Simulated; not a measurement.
This is a single-point calculation with the program on a free-standing honeycomb monolayer of GaSb; the level of theory is r2SCAN. The cell was relaxed beforehand with r2SCAN.

The input:
```yaml
crystal:
  lattice:
    - [4.3260952118, 0.0, 0.0]
    - [-2.1630476059, 3.7465083526, 0.0]
    - [0.0, 0.0, 24.6]
  atoms:
    - { symbol: Ga, position: [0.3333333333, 0.6666666667, 0.320217401] }
    - { symbol: Sb, position: [0.6666666667, 0.3333333333, 0.3464492656] }
  periodic: [true, true, false]
kpoints:
  mp_grid: { grid: [12, 12, 1] }
  band_path:
    path: [[0.0, 0.0, 0.0], [0.5, 0.0, 0.0], [0.3333333333, 0.3333333333, 0.0]]
    npoints: 1
hamiltonian:
  xc: r2scan
scf:
  occupations: { method: fixed }
  n_extra_bands: 4
output:
  forces: true
  stress: true
  eigenvalues: true
```

Command: `dft run input.yaml --threads 2 --pin off --max-ram 20275MiB --backend cpu --events-out ev --progress --plain --runs-dir out`.

**Question.** It took 15 s on 2 threads of AMD EPYC 7R13 Processor (Zen 3), on a shared host, load about 3.7 per core. What peak of host memory did it reach?

**Answer.** About 1.4 GiB.

The log, with set-up remarks and timings taken out:
```
Functional definition: r2SCAN
Crystal: 2 atoms, lattice volume = 398.711 Å³
Basis set: ecut = 500 eV, 10103 PW (Γ)
Bands: 18, of which v1, the nominal top of the filled ones, is band 14 counted from 1 (13 counted from 0)
Symmetry: 6 space group operations
Space group: P3m1 (ITA 156)
k-points: 19 of 144 (time reversal used)
SCF iter   1: HF=-10288.935465 eV  Δρ=2.82e-3  dr2=2.67e-2
SCF iter   2: HF=-10288.942549 eV  Δρ=8.67e-4  dr2=1.09e-2
SCF iter   3: HF=-10288.941873 eV  Δρ=6.70e-4  dr2=2.44e-3
SCF iter   4: HF=-10288.942532 eV  Δρ=4.04e-4  dr2=3.79e-4
SCF iter   5: HF=-10288.942789 eV  Δρ=8.38e-5  dr2=1.52e-5
SCF iter   6: HF=-10288.942836 eV  Δρ=1.46e-5  dr2=9.33e-7
SCF iter   7: HF=-10288.942838 eV  Δρ=4.14e-6  dr2=5.77e-8
SCF 1 converged in 7 iterations: F = -10288.942838 eV  dr2 = 5.77e-8
NSCF: frozen V_eff on 3 k-points
SCF converged after 7 iterations
Free energy (F): -10288.942838 eV
Fermi energy:    -5.148568 eV
--- Forces (eV/Å), atoms counted from 1 ---
  atom   1  Ga      0.00000      0.00000      0.00811
  atom   2  Sb      0.00000      0.00000    -0.00815
--- 2D stress c σ (N/m, compression-positive) ---
       -0.000309       0.000000       0.000000
        0.000000      -0.000309       0.000000
        0.000000       0.000000       0.000000
  P = ½ c Tr σ = -0.0003 N/m
```

Levels at the listed points, from bands.tsv (eV from the Fermi energy, bands near the gap, counted from 0):
```tsv
# k_distance	band_9	band_10	band_11	band_12	band_13	band_14	band_15	band_16	band_17
# fermi_ev = -5.148568
# [0, 0, 0] at k_distance = 0.000000
# [0.5, 0, 0] at k_distance = 0.838539
# [0.3333333333, 0.3333333333, 0] at k_distance = 1.322669
# levels_relative_to = fermi_ev
0.000	-14.936	-10.415	-2.489	-0.057	-0.057	1.322	3.458	4.530	4.530
0.839	-14.915	-8.827	-6.000	-1.499	-0.544	1.565	2.582	6.289	7.065
1.323	-14.913	-8.481	-6.160	-3.035	0.000	1.532	5.200	6.449	7.059
```
In order the rows are Γ, M, K.

The r2SCAN gap is indirect, 1.32 eV (K to Γ), below the direct gap of 1.38 eV at Γ. The mean stress is close to zero (0.00 N/m).

No spin polarisation and no zero-point or thermal motion; the cell was built from a prototype and may be hypothetical.

Spin-orbit coupling is left out, which matters wherever the heavy atoms make up the band edges.
